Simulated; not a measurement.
All numbers below come from DFT PBE, scalar-relativistic, plane waves, PAW. All cells share a 420 eV cutoff and Γ-centred k meshes spaced at most about 0.3 Å⁻¹ (about 0.25 or finer for metals, 2π included). No spin polarisation.

Each guess is relaxed in cell and atoms at zero pressure, on a coarse mesh first where it starts far from rest and then on a converged one. The steps can't lower the symmetry of the start, but it can rise. Energies are static (0 K, no zero-point motion).

Two unrelaxed guesses for Be₂B₃:

Guess 1.

```yaml
crystal:
  lattice:
    - [3.29029, 0.00000, 0.00000]
    - [-1.64515, 2.84948, 0.00000]
    - [0.00000, 0.00000, 3.37676]
  atoms:
    - { symbol: Be, position: [0.00000, 0.00000, 0.26211] }
    - { symbol: Be, position: [0.00000, 0.00000, 0.73789] }
    - { symbol: B, position: [0.50000, 0.00000, 0.50000] }
    - { symbol: B, position: [0.00000, 0.50000, 0.50000] }
    - { symbol: B, position: [0.50000, 0.50000, 0.50000] }
```

Guess 2.

```yaml
crystal:
  lattice:
    - [3.22652, 0.00000, 0.00000]
    - [-1.61326, 2.79425, 0.00000]
    - [0.00000, 0.00000, 4.52297]
  atoms:
    - { symbol: Be, position: [0.33333, 0.66667, 0.00000] }
    - { symbol: Be, position: [0.66667, 0.33333, 0.00000] }
    - { symbol: B, position: [0.33333, 0.66667, 0.50000] }
    - { symbol: B, position: [0.66667, 0.33333, 0.50000] }
    - { symbol: B, position: [0.00000, 0.00000, 0.00000] }
```

Task: Do they relax into the same structure? If not, which is lower?

Result: No. Guess 1 ends lower, by 278 meV/atom. Guess 1: P6/mmm at 6.3 Å³/atom → P6/mmm at 9.2 Å³/atom; Guess 2: P6/mmm at 8.2 Å³/atom → P6/mmm at 8.7 Å³/atom. Counting B atoms around Be (those within 1.25 times the shortest such distance or 1.15 times the sum of covalent radii, 1.27 where that leaves under three), the end of guess 1 has Be 6 and the end of guess 2 has Be 3. The end of guess 1 and the end of guess 2 both hold B–B nets. End of guess 1. Conventional cell: a = 3.408 Å, c = 4.572 Å. Be is surrounded by 6 B at 2.10 Å, 1 Be at 2.12 Å and 1 Be at 2.46 Å; B has 4 B at 1.70 Å and 4 Be at 2.10 Å. End of guess 2. Conventional cell: a = 3.237 Å, c = 4.785 Å. Be is surrounded by 3 Be at 1.87 Å and 3 B at 1.87 Å; B on a site of symmetry -6m2 has 3 B at 1.87 Å; B on a site of symmetry 6/mmm has 6 Be at 1.87 Å.

Ends held by symmetry can be saddle points. Neither end is the lowest form computed: that has space group C2/m (No. 12) and lies 0.44 eV/atom below the better end. Even the lowest of the cells shown lies +0.47 eV/atom against the elements. Weakly bound directions are ill-defined at this level, which has no dispersion term (P6/mmm at 8.7 Å³/atom), and this can change margins and order among such cells. Some types were kept out of the candidates beforehand, so the set may lack a known form.
